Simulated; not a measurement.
Method: DFT PBE, scalar-relativistic, plane waves, PAW. Settings: cutoff 420 eV, Γ-centred meshes spaced at most about 0.3 Å⁻¹, and about 0.25 Å⁻¹ or finer for metals (2π included), Gaussian smearing. Spin is collinear in cells that carry moments; the others ran without spin or lost their moments.

Temperature and zero-point effects are left out.

Question: Order these relaxed structures of Sc5S by energy, lowest first, with the energy over the lowest of them.
A. (no moments) Space group P-6m2 (No. 187), hexagonal, a = 3.396 Å, c = 13.761 Å. Sc on a site of symmetry 3m has 3 S at 2.61 Å and 10 Sc at 3.27–3.44 Å; Sc on a second site of symmetry 3m has 12 Sc at 3.21–3.40 Å; Sc on a site of symmetry -6m2 has 12 Sc at 3.21–3.40 Å; S is surrounded by 6 Sc at 2.61 Å.
B. (no moments) Space group I4/m (No. 87), tetragonal, a = 7.556 Å, c = 4.924 Å. Around Sc on a site of symmetry m lie 1 S at 2.49 Å and 12 Sc at 3.23–3.52 Å; Sc on a site of symmetry 4/m is surrounded by 2 S at 2.46 Å and 12 Sc at 3.31–3.50 Å; S has 6 Sc at 2.46–2.49 Å.
C. (parallel moments up to 0.4 μB) Space group P-3m1 (No. 164), trigonal, a = 3.375 Å, c = 14.366 Å. Sc on a site of symmetry 3m has 3 S at 2.53 Å and 9 Sc at 3.23–3.38 Å; Sc on a second site of symmetry 3m has 1 Sc at 2.99 Å and 9 Sc at 3.23–3.38 Å; around Sc on a site of symmetry -3m lie 2 Sc at 2.99 Å and 6 Sc at 3.38 Å; S has 6 Sc at 2.53 Å.
D. (no moments) Space group P4/mmm (No. 123), tetragonal, a = 3.314 Å, c = 12.025 Å. Sc on a site of symmetry 4mm is surrounded by 12 Sc at 3.20–3.31 Å and 1 S at 3.70 Å; around Sc on a second site of symmetry 4mm lie 4 S at 2.80 Å and 9 Sc at 3.05–3.31 Å; around Sc on a site of symmetry 4/mmm lie 12 Sc at 3.29–3.31 Å; around S lie 8 Sc at 2.80 Å, 4 S at 3.31 Å and 2 Sc at 3.70 Å.

Answer: A (0 meV/atom), B (30 meV/atom), D (117 meV/atom), C (132 meV/atom). Counting Sc atoms around S (those within 1.25 times the shortest such distance or 1.15 times the sum of covalent radii): A has S 6; B has S 6; D has S 8; C has S 6. All come from invented guesses.

The k mesh leaves some 4 meV/atom of noise in the energy of each metallic cell. A magnetic state wasn't ruled out in cells without spin, among them P-6m2, I4/m, P4/mmm. Another magnetic order may lie lower. Cells relaxed within their symmetry can be saddle points. Some types were kept out of the candidates beforehand, so the set may lack a known form.
